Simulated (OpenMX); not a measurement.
# BiS (Pm-3m) in OpenMX: a series of runs

Aim: see how the results for BiS move with the level of theory and the settings. Levels: PBE, LDA. Tasks: band structure.

Program: OpenMX 3.8.5. These are calculated values, not measurements. Logs are shortened: lines on timing, memory, paths and dates and some standing lists are left out, and cuts for length are marked.

## 1. Starting point

Symmetry: Pm-3m, No. 221, cubic system. Conventional cell: a = 4.003 Å, b = 4.003 Å, c = 4.003 Å, α = 90.00°, β = 90.00°, γ = 90.00°. Bi (site symmetry m-3m) has 8 S at 3.47 Å as nearest neighbours. S (site symmetry m-3m) is surrounded by 8 Bi at 3.47 Å.

The cell was built by a generator and needn't be a form met in nature.

## 2. Band structure, PBE

The input, BiS.dat:

```
System.CurrrentDirectory             ./
System.Name                          BiS
DATA.PATH                            ./DFT_DATA13
level.of.stdout                      1
level.of.fileout                     0
Species.Number                       2
<Definition.of.Atomic.Species
  Bi  Bi8.0-s3p2d2f1         Bi_PBE13
  S   S7.0-s2p2d1f1          S_PBE13
Definition.of.Atomic.Species>

Atoms.Number                         2
Atoms.SpeciesAndCoordinates.Unit     FRAC
<Atoms.SpeciesAndCoordinates
    1  Bi    0.5000000000    0.5000000000    0.5000000000   7.500  7.500
    2  S     0.0000000000    0.0000000000    0.0000000000   3.000  3.000
Atoms.SpeciesAndCoordinates>

Atoms.UnitVectors.Unit               Ang
<Atoms.UnitVectors
     4.0029443400    0.0000000000    0.0000000000
     0.0000000000    4.0029443400    0.0000000000
     0.0000000000    0.0000000000    4.0029443400
Atoms.UnitVectors>

scf.XcType                           GGA-PBE
scf.SpinPolarization                 off
scf.ElectronicTemperature            580.226
scf.energycutoff                     500.0
scf.maxIter                          100
scf.EigenvalueSolver                 band
scf.Kgrid                            5 5 5
scf.Mixing.Type                      rmm-diisk
scf.Init.Mixing.Weight               0.05
scf.Min.Mixing.Weight                0.001
scf.Max.Mixing.Weight                0.3
scf.Mixing.History                   25
scf.Mixing.StartPulay                8
scf.criterion                        1.0e-8
scf.stress.tensor                    on
MD.Type                              nomd
Band.dispersion                      on
Band.Nkpath                          6
<Band.kpath
    8   0.000000  0.000000  0.000000    0.000000  0.500000  0.000000  G X
    8   0.000000  0.500000  0.000000    0.500000  0.500000  0.000000  X M
   11   0.500000  0.500000  0.000000    0.000000  0.000000  0.000000  M G
   14   0.000000  0.000000  0.000000    0.500000  0.500000  0.500000  G R
   11   0.500000  0.500000  0.500000    0.000000  0.500000  0.000000  R X
    8   0.500000  0.500000  0.000000    0.500000  0.500000  0.500000  M R
Band.kpath>
```

Potentials or basis: OpenMX 2013 PBE set, Bi8.0-s3p2d2f1, S7.0-s2p2d1f1, grid cutoff 500 Ry.

The run is started by

```console
openmx BiS.dat -nt 1 > BiS.std
```

BiS.out:

```text
Required cutoff energy (Ryd) for 3D-grids = 500.0000
      Used cutoff energy (Ryd) for 3D-grids = 502.9566, 502.9566, 502.9566
  Num. of grids of a-, b-, and c-axes = 54, 54, 54

  Num.Grid1.    54
  Num.Grid2.    54
  Num.Grid3.    54

  Cell_Volume =    432.847747144618 (Bohr^3)
  GridVol     =      0.002748867977 (Bohr^3)
  Cell vectors (bohr) of the grid cell (gtv)
    gtv_a =  0.140082739817,  0.000000000000,  0.000000000000
    gtv_b =  0.000000000000,  0.140082739817,  0.000000000000
    gtv_c =  0.000000000000,  0.000000000000,  0.140082739817
    |gtv_a| =  0.140082739817
    |gtv_b| =  0.140082739817
    |gtv_c| =  0.140082739817

***********************************************************

***********************************************************
                  SCF history at MD= 1
***********************************************************

   SCF=   1  NormRD=  1.000000000000  Uele= -13.669592055689
   SCF=   2  NormRD=  1.234928440981  Uele= -13.727772615268
   SCF=   3  NormRD=  1.167209394815  Uele= -13.745448872094
   SCF=   4  NormRD=  0.556792199600  Uele= -13.910618613936
   SCF=   5  NormRD=  0.313124001076  Uele= -14.052410864138
   SCF=   6  NormRD=  0.215866818019  Uele= -14.146008078993
   SCF=   7  NormRD=  0.142636757250  Uele= -14.199625206634
   SCF=   8  NormRD=  0.096946523013  Uele= -14.233513392885
   SCF=   9  NormRD=  0.012981648862  Uele= -14.288933803061
   SCF=  10  NormRD=  0.012509341428  Uele= -14.290113141022
   SCF=  11  NormRD=  0.000335857171  Uele= -14.288048194946
   SCF=  12  NormRD=  0.000031853170  Uele= -14.288071280891
   SCF=  13  NormRD=  0.000001399076  Uele= -14.288057997217
   SCF=  14  NormRD=  0.000000102914  Uele= -14.288058762266
   SCF=  15  NormRD=  0.000000013948  Uele= -14.288058808128
   SCF=  16  NormRD=  0.000000005818  Uele= -14.288058812299

***********************************************************
        Total energy (Hartree) at MD = 1
***********************************************************

  Uele.        -14.288058812299

  Ukin.         42.915708770900
  UH0.        -726.146865391626
  UH1.           0.015807970823
  Una.         -37.391838347405
  Unl.          -4.372562938751
  Uxc0.         -8.876447027158
  Uxc1.         -8.876447027158
  Ucore.       656.291536867953
  Uhub.          0.000000000000
  Ucs.           0.000000000000
  Uzs.           0.000000000000
  Uzo.           0.000000000000
  Uef.           0.000000000000
  UvdW           0.000000000000
  Utot.        -86.441107122422

  Note:
[... 19 lines left out ...]
  (see also PRB 72, 045121(2005) for the energy contributions)

  Chemical potential (Hartree)      -0.170281514592

***********************************************************
           Eigenvalues (Hartree) of SCF KS-eq.
***********************************************************

   Chemical Potential (Hatree) =  -0.17028151459236
   Number of States            =  21.00000000000004
   Eigenvalues
              Up-spin           Down-spin

   kloop=0
   k1=  -0.40000 k2=  -0.40000 k3=  -0.40000

    1   -1.02276689780278  -1.02276689780278
    2   -1.02275757350589  -1.02275757350589
    3   -1.02275755547692  -1.02275755547692
    4   -1.02197193038775  -1.02197193038775
    5   -1.02197187704704  -1.02197187704704
    6   -0.58988879624153  -0.58988879624153
[... 11 lines left out ...]
   18    0.31297133055644   0.31297133055644
   19    0.31297172620142   0.31297172620142
   [... 27 higher levels ...]

   kloop=1
   k1=  -0.40000 k2=  -0.40000 k3=  -0.20000

    1   -1.02279660164994  -1.02279660164994
    2   -1.02268493902186  -1.02268493902186
    3   -1.02255959999637  -1.02255959999637
    4   -1.02255557759554  -1.02255557759554
    5   -1.02198165730623  -1.02198165730623
    6   -0.59437000886595  -0.59437000886595
[... 11 lines left out ...]
   18    0.28205702187559   0.28205702187559
   19    0.29935675282515   0.29935675282515
   [... 27 higher levels ...]

   [... 60 further k-points ...]

   kloop=62
   k1=   0.00000 k2=  -0.00000 k3=   0.00000

    1   -1.02369063941127  -1.02369063941127
    2   -1.02369058958400  -1.02369058958400
    3   -1.02215620428433  -1.02215620428433
    4   -1.02215619247344  -1.02215619247344
    5   -1.02215616300521  -1.02215616300521
    6   -0.64429941236506  -0.64429941236506
[... 11 lines left out ...]
   18    0.24013813540521   0.24013813540521
   19    0.24013814600801   0.24013814600801
   [... 27 higher levels ...]

***********************************************************
                   Mulliken populations
***********************************************************

  Total spin moment (muB)   0.000000000

                    Up spin      Down spin     Sum           Diff
      1   Bi      7.416950229  7.416950229  14.833900458   0.000000000
      2    S      3.083049771  3.083049771   6.166099542   0.000000000

 Sum of MulP: up   =    10.50000 down          =    10.50000
              total=    21.00000 ideal(neutral)=    21.00000

  Decomposed Mulliken populations

    1   Bi          Up spin      Down spin     Sum           Diff
            multiple
  s           0    0.967772032  0.967772032   1.935544064   0.000000000
   sum over m      0.967772032  0.967772032   1.935544064   0.000000000
  s           1    0.055267660  0.055267660   0.110535321   0.000000000
   sum over m      0.055267660  0.055267660   0.110535321   0.000000000
  s           2   -0.006489427 -0.006489427  -0.012978853   0.000000000
   sum over m     -0.006489427 -0.006489427  -0.012978853   0.000000000
   sum over m+mul  1.016550266  1.016550266   2.033100532   0.000000000
  px          0    0.359669106  0.359669106   0.719338211   0.000000000
  py          0    0.359670667  0.359670667   0.719341334   0.000000000
  pz          0    0.359670312  0.359670312   0.719340624   0.000000000
   sum over m      1.079010085  1.079010085   2.158020169   0.000000000
  px          1   -0.010170882 -0.010170882  -0.020341763   0.000000000
  py          1   -0.010170944 -0.010170944  -0.020341888   0.000000000
  pz          1   -0.010171002 -0.010171002  -0.020342004   0.000000000
   sum over m     -0.030512828 -0.030512828  -0.061025655   0.000000000
   sum over m+mul  1.048497257  1.048497257   2.096994514   0.000000000
  d3z^2-r^2   0    0.998329946  0.998329946   1.996659893   0.000000000
  dx^2-y^2    0    0.998329955  0.998329955   1.996659910   0.000000000
  dxy         0    0.999470156  0.999470156   1.998940313   0.000000000
  dxz         0    0.999470152  0.999470152   1.998940303   0.000000000
  dyz         0    0.999470156  0.999470156   1.998940311   0.000000000
   sum over m      4.995070365  4.995070365   9.990140730   0.000000000
  d3z^2-r^2   1    0.052075083  0.052075083   0.104150167   0.000000000
  dx^2-y^2    1    0.052075039  0.052075039   0.104150078   0.000000000
  dxy         1    0.045593692  0.045593692   0.091187385   0.000000000
  dxz         1    0.045593620  0.045593620   0.091187240   0.000000000
  dyz         1    0.045593633  0.045593633   0.091187267   0.000000000
   sum over m      0.240931068  0.240931068   0.481862136   0.000000000
   sum over m+mul  5.236001433  5.236001433  10.472002866   0.000000000
  f5z^2-3r^2  0    0.018636650  0.018636650   0.037273301   0.000000000
  f5xz^2-xr^2 0    0.013178031  0.013178031   0.026356063   0.000000000
  f5yz^2-yr^2 0    0.013178063  0.013178063   0.026356127   0.000000000
  fzx^2-zy^2  0    0.009902897  0.009902897   0.019805793   0.000000000
  fxyz        0    0.030282682  0.030282682   0.060565364   0.000000000
  fx^3-3*xy^2 0    0.015361472  0.015361472   0.030722944   0.000000000
  f3yx^2-y^3  0    0.015361477  0.015361477   0.030722955   0.000000000
   sum over m      0.115901273  0.115901273   0.231802547   0.000000000
   sum over m+mul  0.115901273  0.115901273   0.231802547   0.000000000

    2    S          Up spin      Down spin     Sum           Diff
            multiple
  s           0    0.959824533  0.959824533   1.919649066   0.000000000
   sum over m      0.959824533  0.959824533   1.919649066   0.000000000
  s           1    0.001745935  0.001745935   0.003491871   0.000000000
   sum over m      0.001745935  0.001745935   0.003491871   0.000000000
   sum over m+mul  0.961570468  0.961570468   1.923140937   0.000000000
  px          0    0.700234092  0.700234092   1.400468184   0.000000000
  py          0    0.700233536  0.700233536   1.400467072   0.000000000
  pz          0    0.700233666  0.700233666   1.400467331   0.000000000
   sum over m      2.100701294  2.100701294   4.201402587   0.000000000
  px          1   -0.001600775 -0.001600775  -0.003201550   0.000000000
  py          1   -0.001600837 -0.001600837  -0.003201674   0.000000000
  pz          1   -0.001600824 -0.001600824  -0.003201649   0.000000000
   sum over m     -0.004802436 -0.004802436  -0.009604872   0.000000000
   sum over m+mul  2.095898857  2.095898857   4.191797715   0.000000000
  d3z^2-r^2   0    0.002924034  0.002924034   0.005848067   0.000000000
  dx^2-y^2    0    0.002924032  0.002924032   0.005848065   0.000000000
  dxy         0    0.007839106  0.007839106   0.015678213   0.000000000
  dxz         0    0.007839105  0.007839105   0.015678210   0.000000000
  dyz         0    0.007839118  0.007839118   0.015678236   0.000000000
   sum over m      0.029365395  0.029365395   0.058730790   0.000000000
   sum over m+mul  0.029365395  0.029365395   0.058730790   0.000000000
  f5z^2-3r^2  0   -0.000376210 -0.000376210  -0.000752419   0.000000000
  f5xz^2-xr^2 0   -0.000050197 -0.000050197  -0.000100394   0.000000000
  f5yz^2-yr^2 0   -0.000050208 -0.000050208  -0.000100416   0.000000000
  fzx^2-zy^2  0    0.000145387  0.000145387   0.000290774   0.000000000
  fxyz        0   -0.003092535 -0.003092535  -0.006185070   0.000000000
  fx^3-3*xy^2 0   -0.000180593 -0.000180593  -0.000361186   0.000000000
  f3yx^2-y^3  0   -0.000180595 -0.000180595  -0.000361189   0.000000000
   sum over m     -0.003784950 -0.003784950  -0.007569900   0.000000000
   sum over m+mul -0.003784950 -0.003784950  -0.007569900   0.000000000

***********************************************************
       xyz-coordinates (Ang) and forces (Hartree/Bohr)
***********************************************************

<coordinates.forces
  2
    1    Bi     2.00147   2.00147   2.00147   0.000000000020 -0.000000000000 -0.000000000000
    2     S     0.00000   0.00000   0.00000  -0.000000000019 -0.000000000000  0.000000000000
coordinates.forces>

***********************************************************
       Fractional coordinates of the final structure
***********************************************************

     1     Bi     0.50000000000000   0.50000000000000   0.50000000000000
     2      S     0.00000000000000   0.00000000000000   0.00000000000000
```

Wall time 88 s (1 thread of Arm Neoverse V2, shared host); peak memory 1.5 GiB.

What came out:

| Item | Value |
| --- | --- |
| Free energy | -2352.2163 eV |
| Pressure | -10.2 GPa |
| Band gap along the path | none (metal or under the smearing width) |
| Mulliken charges | Bi +0.17; S -0.17 e |

Levels at the corners of the path, in eV from the Fermi level:
| point | band 8 | band 9 | band 10 | band 11 | band 12 | band 13 |
| --- | --- | --- | --- | --- | --- | --- |
| Γ | -2.04 | -2.04 | -2.04 | 2.59 | 2.59 | 2.59 |
| X | -1.75 | -1.56 | -1.12 | -1.12 | 1.17 | 1.17 |
| M | -4.15 | -4.15 | -0.93 | 1.55 | 1.55 | 1.93 |
| Γ | -2.04 | -2.04 | -2.04 | 2.59 | 2.59 | 2.59 |
| R | -2.41 | -2.41 | -2.41 | -1.66 | -1.66 | -1.66 |
| X|M | -1.75 | -1.56 | -1.12 | -1.12 | 1.17 | 1.17 |
| R | -2.41 | -2.41 | -2.41 | -1.66 | -1.66 | -1.66 |

Caveat: Mulliken charges move with the basis; spin-orbit coupling is left out, which moves the levels of the heavy elements; the basis of atomic orbitals isn't converged, which shifts pressures, moduli and gaps.

## 3. Band structure, LDA

Edit BiS.dat of step 2 so:

```diff
@@ -7,4 +7,4 @@
 <Definition.of.Atomic.Species
-  Bi  Bi8.0-s3p2d2f1         Bi_PBE13
-  S   S7.0-s2p2d1f1          S_PBE13
+  Bi  Bi8.0-s3p2d2f1         Bi_CA13
+  S   S7.0-s2p2d1f1          S_CA13
 Definition.of.Atomic.Species>
@@ -25,3 +25,3 @@
 
-scf.XcType                           GGA-PBE
+scf.XcType                           LDA
 scf.SpinPolarization                 off
```

Potentials or basis: OpenMX 2013 LDA set, Bi8.0-s3p2d2f1, S7.0-s2p2d1f1, grid cutoff 500 Ry.

The run is started by

```console
openmx BiS.dat -nt 1 > BiS.std
```

BiS.out:

```text
Required cutoff energy (Ryd) for 3D-grids = 500.0000
      Used cutoff energy (Ryd) for 3D-grids = 502.9566, 502.9566, 502.9566
  Num. of grids of a-, b-, and c-axes = 54, 54, 54

  Num.Grid1.    54
  Num.Grid2.    54
  Num.Grid3.    54

  Cell_Volume =    432.847747144618 (Bohr^3)
  GridVol     =      0.002748867977 (Bohr^3)
  Cell vectors (bohr) of the grid cell (gtv)
    gtv_a =  0.140082739817,  0.000000000000,  0.000000000000
    gtv_b =  0.000000000000,  0.140082739817,  0.000000000000
    gtv_c =  0.000000000000,  0.000000000000,  0.140082739817
    |gtv_a| =  0.140082739817
    |gtv_b| =  0.140082739817
    |gtv_c| =  0.140082739817

***********************************************************

***********************************************************
                  SCF history at MD= 1
***********************************************************

   SCF=   1  NormRD=  1.000000000000  Uele= -13.827155118035
   SCF=   2  NormRD=  1.123125213610  Uele= -13.886786695996
   SCF=   3  NormRD=  1.053428461375  Uele= -13.907113140222
   SCF=   4  NormRD=  0.514712081151  Uele= -14.073946690619
[... 198 lines left out ...]
    2    S          Up spin      Down spin     Sum           Diff
            multiple
  s           0    0.955137985  0.955137985   1.910275969   0.000000000
   sum over m      0.955137985  0.955137985   1.910275969   0.000000000
  s           1    0.003074790  0.003074790   0.006149580   0.000000000
   sum over m      0.003074790  0.003074790   0.006149580   0.000000000
   sum over m+mul  0.958212774  0.958212774   1.916425549   0.000000000
  px          0    0.694050701  0.694050701   1.388101403   0.000000000
  py          0    0.694050208  0.694050208   1.388100415   0.000000000
  pz          0    0.694050320  0.694050320   1.388100639   0.000000000
   sum over m      2.082151228  2.082151228   4.164302457   0.000000000
  px          1   -0.001928452 -0.001928452  -0.003856904   0.000000000
  py          1   -0.001928521 -0.001928521  -0.003857042   0.000000000
  pz          1   -0.001928508 -0.001928508  -0.003857015   0.000000000
   sum over m     -0.005785481 -0.005785481  -0.011570962   0.000000000
   sum over m+mul  2.076365748  2.076365748   4.152731495   0.000000000
  d3z^2-r^2   0    0.002957795  0.002957795   0.005915591   0.000000000
  dx^2-y^2    0    0.002957795  0.002957795   0.005915589   0.000000000
  dxy         0    0.007857281  0.007857281   0.015714561   0.000000000
  dxz         0    0.007857279  0.007857279   0.015714558   0.000000000
  dyz         0    0.007857297  0.007857297   0.015714594   0.000000000
   sum over m      0.029487447  0.029487447   0.058974894   0.000000000
   sum over m+mul  0.029487447  0.029487447   0.058974894   0.000000000
  f5z^2-3r^2  0    0.000657935  0.000657935   0.001315869   0.000000000
  f5xz^2-xr^2 0    0.000296818  0.000296818   0.000593635   0.000000000
  f5yz^2-yr^2 0    0.000296808  0.000296808   0.000593616   0.000000000
  fzx^2-zy^2  0    0.000080126  0.000080126   0.000160251   0.000000000
  fxyz        0   -0.002929826 -0.002929826  -0.005859652   0.000000000
  fx^3-3*xy^2 0    0.000441270  0.000441270   0.000882540   0.000000000
  f3yx^2-y^3  0    0.000441272  0.000441272   0.000882544   0.000000000
   sum over m     -0.000715598 -0.000715598  -0.001431195   0.000000000
   sum over m+mul -0.000715598 -0.000715598  -0.001431195   0.000000000

***********************************************************
       xyz-coordinates (Ang) and forces (Hartree/Bohr)
***********************************************************

<coordinates.forces
  2
    1    Bi     2.00147   2.00147   2.00147   0.000000000020 -0.000000000000 -0.000000000000
    2     S     0.00000   0.00000   0.00000  -0.000000000019 -0.000000000000  0.000000000000
coordinates.forces>

***********************************************************
       Fractional coordinates of the final structure
***********************************************************

     1     Bi     0.50000000000000   0.50000000000000   0.50000000000000
     2      S     0.00000000000000   0.00000000000000   0.00000000000000
```

BiS.std:

```text
*******************************************************
 Welcome to OpenMX   Ver. 3.8.5
 Copyright (C), 2002-2014, T. Ozaki
 OpenMX comes with ABSOLUTELY NO WARRANTY.
 This is free software, and you are welcome to
 redistribute it under the constitution of the GNU-GPL.
*******************************************************
[... 224 lines left out ...]
  Uzs   =       0.000000000000
  Uzo   =       0.000000000000
  Uef   =       0.000000000000
  UvdW  =       0.000000000000
  Utot  =     -86.403855708177

*******************************************************
             MD or geometry opt. at MD = 1
*******************************************************

outputting data on grids to files...

The calculation was normally finished.
```

Run time: 87 s. Hardware: 1 thread of Arm Neoverse V2, shared host; peak memory 1.5 GiB.

What came out:

```yaml
Free_energy: -2351.2027 eV
Pressure: -13.2 GPa
Band_gap_along_the_path: none (metal or under the smearing width)
Mulliken_charges: Bi +0.13; S -0.13 e
```

Levels at the corners of the path, in eV from the Fermi level:
```csv
point,band 7,band 8,band 9,band 10,band 11,band 12,band 13,band 14
Γ,-9.82,-2.00,-2.00,-2.00,2.58,2.58,2.58,4.74
X,-11.02,-1.71,-1.58,-1.07,-1.07,1.15,1.15,6.59
M,-10.44,-4.14,-4.14,-0.87,1.57,1.57,1.91,6.08
Γ,-9.82,-2.00,-2.00,-2.00,2.58,2.58,2.58,4.74
R,-9.98,-2.37,-2.37,-2.37,-1.68,-1.68,-1.68,10.30
X|M,-11.02,-1.71,-1.58,-1.07,-1.07,1.15,1.15,6.59
R,-9.98,-2.37,-2.37,-2.37,-1.68,-1.68,-1.68,10.30
```

Caveat: Mulliken charges move with the basis; spin-orbit coupling is left out, which moves the levels of the heavy elements; the basis of atomic orbitals isn't converged, which shifts pressures, moduli and gaps.
